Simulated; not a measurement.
Crystal: YbO, rock salt type, 2 atoms in the cell.

Computed with r²SCAN, plane waves, PAW datasets (generated soft set 1) (development build).

Cutoff 500 eV; k-mesh 12×12×12 Γ-centred; Fermi–Dirac smearing of 0.1 eV; no spin polarisation; no spin–orbit coupling.

```csv
V (Å³/atom),a (Å),E − E(min) (meV/atom),P (GPa)
12.876,4.6877,15.81,7.90
13.296,4.7381,1.89,2.88
13.716,4.7875,0.00,-1.31
14.136,4.8358,8.12,-4.76
14.556,4.8832,24.36,-7.57
```

Task: Fit a third-order Birch–Murnaghan equation of state to the energies.

Result: V₀ = 13.575 Å³/atom (a₀ = 4.771 Å), B₀ = 131 GPa, B₀′ = 5.31.

The stress includes the program's correction for the finite plane-wave basis.

The k-mesh is modest, so these values aren't fully converged in k. With an open f shell the self-consistent state may not be the lowest one.
